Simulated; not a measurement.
The calculation used DFT PBE, scalar-relativistic, plane waves, PAW. Settings: cutoff 420 eV, Γ-centred meshes spaced at most about 0.3 Å⁻¹, and about 0.25 Å⁻¹ or finer for metals (2π included), Gaussian smearing. No spin polarisation.

All energies are static (0 K, no zero-point motion).

Question: Which of these relaxed structures of Na₂Nb₂O is the lowest in energy?
A.

```
CELL_PARAMETERS angstrom
-1.76235 1.76235 9.11410
1.76235 -1.76235 9.11410
1.76235 1.76235 -9.11410
ATOMIC_POSITIONS crystal
Na 0.43151 0.43151 0.00000
Na 0.56849 0.56849 0.00000
Nb 0.75000 0.25000 0.50000
Nb 0.25000 0.75000 0.50000
O 0.00000 0.00000 0.00000
```

B.

```
CELL_PARAMETERS angstrom
5.92292 0.00000 0.00000
0.00000 5.92292 0.00000
0.00000 0.00000 3.73690
ATOMIC_POSITIONS crystal
Na 0.00000 0.50000 0.50000
Na 0.50000 0.00000 0.50000
Nb 0.50000 0.50000 0.50000
Nb 0.00000 0.00000 0.00000
O 0.50000 0.50000 0.00000
```

C.

```
CELL_PARAMETERS angstrom
3.40546 0.00000 0.00000
0.00000 3.40546 0.00000
0.00000 0.00000 11.08726
ATOMIC_POSITIONS crystal
Na 0.00000 0.00000 0.81309
Na 0.00000 0.00000 0.18691
Nb 0.00000 0.50000 0.54451
Nb 0.50000 0.00000 0.45549
O 0.00000 0.00000 0.00000
```

Answer: A. The next of these, C, lies 160 meV/atom higher. Forms: A I4/mmm; C P-4m2; B P4/mmm. Counting Na or Nb atoms around O (for each partner element, those within 1.25 times its shortest distance or 1.15 times the sum of covalent radii, where it is the nearest in units of that sum or under 1.3; the shortest distance is added where it exceeds 1.18 times the sum of covalent radii): A has O 8 from 2.8 Å; C has O 2; B has O 2. All come from invented guesses. The lowest form computed isn't among them: it has space group P-3m1 (No. 164), 20.1 Å³/atom and lies 0.51 eV/atom below the best shown. Even the lowest of the cells shown lies +0.43 eV/atom against the elements.

A magnetic state wasn't ruled out in cells without spin, among them I4/mmm, P-4m2, P4/mmm. Cells relaxed within their symmetry can be saddle points. Some types were kept out of the candidates beforehand, so the set may lack a known form.
